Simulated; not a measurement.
The elements of this relaxed trial crystal are hidden behind letters.

```
lattice vectors (Å)
   3.2182    0.0000    0.0000
   0.0000    3.2182    0.0000
   0.0000    0.0000    9.2262
fractional positions
X 0.5000 0.5000 0.0000
Z 0.5000 0.5000 0.5000
Q 0.0000 0.0000 0.0000
Q 0.0000 0.0000 0.5000
```

Computed with an electronic-structure code, DFT PBE, scalar-relativistic, plane waves, PAW. The final run on the 4-atom cell used 420 eV, a Γ-centred 14×14×6 mesh, 0.10 eV smearing and no spin polarisation.

```
Space group                                : P4/mmm (No. 123)
Conventional cell                          : a = 3.218 Å, c = 9.226 Å
Volume per atom                            : 23.89 Å³
Density                                    : 5.11 g/cm³
Formation energy                           : +0.07 eV/atom
Gap on the 14×14×6 mesh of the 4-atom cell : 0 eV (a metal)
```

Energies are uncorrected and count from the elements' standard states at the same level.

Task: X is an s-block element of period 5, Z is a d-block element of period 6 and Q is a p-block element of period 2. Which elements are they?

Result: X = Sr, Z = Hf, Q = N, so the formula is SrHfN2. Density times volume gives a mean mass of 5.11 × 23.89/1.6605 = 73.5 u per atom, and this set has 73.5 u. Around Sr lie 4 N at 2.28 Å; around Hf lie 4 N at 2.28 Å and 4 Hf at 3.22 Å; N on its first site is surrounded by 4 Sr at 2.28 Å; 1 more site not described. Other sets within the hints have nearly the same mass, so mass alone doesn't settle it; this one was computed.

Spin–orbit coupling, which can matter for Hf, is left out. Symmetry constrained the relaxation, so the result can be a saddle point.

Wall time of the runs with 4 atoms in the input, where recorded: PBE single point, 2.6 s; PBE cell relaxation (3 runs), 6.7 s to 2.7 min each. They ran on one thread of Intel Xeon Platinum 8259CL (Skylake/Cascade Lake). Launch command: `dft run input.yaml --threads 1 --pin off --max-ram 2048MiB --backend cpu --events-out ev --progress --plain --runs-dir out`. This isn't a like-for-like benchmark. The hosts were shared with other jobs. The program was a development build.
